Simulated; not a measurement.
Cu Kα1 powder pattern (kinematic, no thermal factors).
2θ (°) (relative intensity): 12.30 (100), 16.16 (40), 19.41 (9), 20.74 (7), 23.85 (10), 24.75 (2), 24.82 (3), 25.15 (19), 27.98 (10), 28.20 (19), 28.86 (25), 29.86 (9), 31.28 (27), 31.45 (16), 32.47 (36), 34.04 (19), 34.78 (7), 35.64 (17), 36.35 (21), 37.50 (17), 37.72 (10), 38.60 (3), 38.70 (17), 38.77 (2), 39.00 (14), 39.36 (2), 39.85 (16), 40.68 (6), 40.84 (6), 40.91 (3), 42.62 (12), 45.76 (2), 46.34 (2), 46.34 (3), 46.62 (3), 46.76 (5), 47.63 (3), 47.69 (1), 47.70 (3), 48.12 (3), 48.63 (7), 48.80 (1), 49.05 (2), 50.57 (4), 50.57 (11), 50.75 (9), 51.03 (3), 51.23 (3), 51.61 (4), 52.18 (8), 52.19 (2), 52.32 (6), 52.85 (2), 52.89 (1), 53.33 (2), 54.34 (3), 54.80 (4), 55.17 (4), 56.55 (3), 57.04 (1), 57.63 (3), 59.31 (7), 59.46 (6), 59.53 (2), 60.77 (1), 60.89 (1), 62.62 (4), 62.94 (2), 63.61 (4), 63.99 (2), 64.09 (3), 64.68 (1), 65.15 (1), 65.26 (1), 65.38 (3), 65.82 (3), 65.96 (2), 66.30 (4), 66.36 (2), 66.74 (2), 67.12 (2), 67.34 (1), 68.59 (2), 69.10 (1), 69.46 (2), 69.85 (2), 70.39 (2), 70.53 (1), 70.63 (1), 71.23 (1), 71.38 (2), 71.67 (3), 71.97 (2), 72.16 (2), 72.36 (4), 72.48 (2), 72.89 (1), 73.09 (1), 74.10 (2), 74.40 (4), 74.86 (2), 75.12 (1), 75.19 (1), 75.33 (3), 75.47 (2), 75.86 (3), 76.56 (2), 76.70 (2), 77.07 (1), 77.23 (1), 79.34 (1), 79.42 (2), 79.98 (1), 80.29 (1), 80.30 (1), 80.71 (1), 81.57 (2), 81.98 (2), 82.11 (1), 82.42 (1), 83.18 (2), 84.32 (1), 84.69 (3), 86.28 (1), 88.11 (1), 88.62 (2)

The pattern is computed from a structure relaxed with DFT PBE, scalar-relativistic, plane waves, PAW, and for the lanthanide a 4f-in-core norm-conserving potential. No spin polarisation. Its elements are Br, Pr.

Problem. Give the structure.

Solution. PrBr3.
Space group Cc (No. 9). a = 14.617 Å, b = 5.929 Å, c = 7.582 Å, α = 90.00°, β = 100.35°, γ = 90.00°
```
atom  site  symmetry       x       y       z
  Pr    4a         1  0.1882  0.3605  0.5112
  Br    4a         1  0.1882  0.1147  0.1554
  Br    4a         1  0.3277  0.5915  0.3401
  Br    4a         1  0.0488  0.5915  0.2436
```

A pattern alone doesn't exclude other cells with like lines; this is the one computed.

The cell was found from a structure generator's guess, not taken from experiment. No dispersion correction is applied, so the spacing between layers, chains or molecules is poorly fixed.

The lanthanide is trivalent by construction, without f bands, f moments or other valences.

Wall times with 8 atoms in the input, where recorded: PBE cell relaxation, 1.9 min; PBE single point, 4.5 min. They ran on one thread of Intel Xeon at 2.7 GHz. Launch command: `dft run input.yaml --threads 1 --pin off --max-ram 2560MiB --backend cpu --events-out ev --progress --plain --runs-dir out`. The times give a sense of scale, and aren't a controlled comparison. The hosts were shared with other jobs. The program was a development build.
